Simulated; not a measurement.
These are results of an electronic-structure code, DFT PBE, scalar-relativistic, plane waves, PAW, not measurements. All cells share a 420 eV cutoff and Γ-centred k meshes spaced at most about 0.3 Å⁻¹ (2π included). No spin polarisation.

Each guess is relaxed in cell and atoms at zero pressure, on a coarse mesh first where it starts far from rest and then on a converged one. The steps can't lower the symmetry of the start, but it can rise. Energies are static (0 K, no zero-point motion).

Two unrelaxed guesses for Mg2ZnO3:

A.

```cif
data_structure
_symmetry_space_group_name_H-M 'I4/mmm'
_symmetry_Int_Tables_number 139
_cell_length_a 3.2944
_cell_length_b 3.2944
_cell_length_c 13.9768
_cell_angle_alpha 90.000
_cell_angle_beta 90.000
_cell_angle_gamma 90.000
_cell_volume 151.69
loop_
_atom_site_label
_atom_site_type_symbol
_atom_site_symmetry_multiplicity
_atom_site_Wyckoff_symbol
_atom_site_fract_x
_atom_site_fract_y
_atom_site_fract_z
_atom_site_occupancy
Mg1 Mg 4 e 0.50000 0.50000 0.33333 1
Zn1 Zn 2 b 0.50000 0.50000 0.00000 1
O1 O 2 a 0.00000 0.00000 0.00000 1
O2 O 4 e 0.50000 0.50000 0.16667 1
```

B.

```cif
data_structure
_symmetry_space_group_name_H-M 'Cmmm'
_symmetry_Int_Tables_number 65
_cell_length_a 5.3487
_cell_length_b 6.5441
_cell_length_c 4.1279
_cell_angle_alpha 90.000
_cell_angle_beta 90.000
_cell_angle_gamma 90.000
_cell_volume 144.49
loop_
_atom_site_label
_atom_site_type_symbol
_atom_site_symmetry_multiplicity
_atom_site_Wyckoff_symbol
_atom_site_fract_x
_atom_site_fract_y
_atom_site_fract_z
_atom_site_occupancy
Mg1 Mg 4 e 0.25000 0.25000 0.00000 1
Zn1 Zn 2 a 0.00000 0.00000 0.00000 1
O1 O 4 g 0.26356 0.00000 0.00000 1
O2 O 2 d 0.00000 0.00000 0.50000 1
```

**Question.** Where do they end, and which end is lower?

**Answer.** A ends lower, by 1.03 eV/atom. A: I4/mmm at 12.6 Å³/atom → I4/mmm at 9.8 Å³/atom; B: Cmmm at 12.0 Å³/atom → Cmmm at 22.8 Å³/atom. Counting O atoms around Mg and Zn (those within 1.25 times the shortest such distance or 1.15 times the sum of covalent radii), the end of A has Mg 6, Zn 6 and the end of B has Mg 2, Zn 2. End of A. Conventional cell: a = 3.030 Å, c = 12.826 Å. Around Mg lie 6 O at 2.12–2.14 Å; Zn is surrounded by 6 O at 2.14–2.16 Å; around O on a site of symmetry 4mm lie 5 Mg at 2.13–2.14 Å and 1 Zn at 2.16 Å; 1 more site not described. End of B. Conventional cell: a = 7.207 Å, b = 10.422 Å, c = 3.644 Å. Around Mg lie 2 O at 1.81 Å; Zn has 2 O at 1.82 Å; O on a site of symmetry m2m has 2 Mg at 1.81 Å; 1 more site not described.

Cells without such a test can be saddle points. Shaken at random and relaxed again, the end of A came back. Neither end is the lowest form computed: that has Mg and Zn ordered on wurtzite sites, space group Cmc2_1 (No. 36) and lies 8 meV/atom below the better end. Some candidate types were left out of the draw beforehand, so a known form may be missing.
